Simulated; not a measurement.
What strain does to InAs (wurtzite)

InAs in the wurtzite structure, relaxed with r2SCAN. Space group P6_3mc (No. 186), hexagonal; a = 4.312 Å, c = 7.079 Å in the conventional setting, 28.50 Å³ an atom. In has 4 As at 2.64–2.65 Å; As has 4 In at 2.64–2.65 Å.

The axes x, y and z are those of this cell:
```
CELL_PARAMETERS angstrom
4.31206 0.00000 0.00000
-2.15603 3.73435 0.00000
0.00000 0.00000 7.07917
ATOMIC_POSITIONS crystal
In 0.33333 0.66667 0.00023
In 0.66667 0.33333 0.50023
As 0.33333 0.66667 0.37477
As 0.66667 0.33333 0.87477
```

Unstrained: With HSE06 the gap is 0.398 eV and direct, at Γ. Meshes: HSE06 6×6×4. Strains are changes of length per length. After each strain the atoms were relaxed again with r2SCAN within the symmetry that the strain leaves, so tilts or polar shifts that break it weren't tested; points keep the names that they have in the unstrained zone. No spin polarisation and no zero-point or thermal motion; the cell was built from a prototype and may be hypothetical.

Changes of the least gap in eV (an overlap counts as a negative gap):

| strain | volume change (%) | space group | HSE06 |
| --- | --- | --- | --- |
| isotropic -1.5 % on every length | -4.4 | P6_3mc | +0.272 |
| uniaxial +1.5 % along z | +1.5 | P6_3mc | -0.132 |
| isotropic -5.0 % on every length | -14.3 | P6_3mc | +0.922 |
| epitaxial -2.0 % in the xy plane, free normal strain +1.06 % | -2.9 | P6_3mc | +0.054 |

Isotropic -1.5 % on every length. HSE06: the gap goes from 0.398 to 0.670 eV (+0.272 eV); with HSE06 the top three valence levels at Γ, grouped 2+1 from the top over 117 meV, become 2+1 over 128 meV. For HSE06, dE_g/d ln V = -6.0 eV over this step.

Uniaxial +1.5 % along z, other directions held. HSE06: the gap goes from 0.398 to 0.266 eV (-0.132 eV); with HSE06 the top three valence levels at Γ, grouped 2+1 from the top over 117 meV, become 2+1 over 213 meV.

Isotropic -5.0 % on every length. HSE06: the gap goes from 0.398 to 1.320 eV (+0.922 eV); with HSE06 the top three valence levels at Γ, grouped 2+1 from the top over 117 meV, become 2+1 over 157 meV. For HSE06, dE_g/d ln V = -6.0 eV over this step.

Epitaxial -2.0 % in the xy plane, free normal strain +1.06 %. HSE06: the gap goes from 0.398 to 0.452 eV (+0.054 eV); with HSE06 the top three valence levels at Γ, grouped 2+1 from the top over 117 meV, become 2+1 over 349 meV.

No spin-orbit coupling is included; it can move band edges with weight on the heavy atoms by tenths of an eV.

The meshes of the hybrids are coarse, so their gaps aren't converged to the digits shown.

The splittings at Γ are without spin-orbit coupling, which regroups them where it is of like size or larger.

Timing: 5 timed runs behind this (HSE06 single point; inputs of 4 atoms) took 87 s to 1.8 min of wall time each (median 1.7 min), on 4 threads of Intel Xeon Platinum 8488C (Sapphire Rapids). Launch command: `dft run input.yaml --threads 4 --pin off --max-ram 4608MiB --backend cpu --events-out ev --progress --plain --runs-dir out`. The hosts were shared, so the times are rough. The program was a development build.
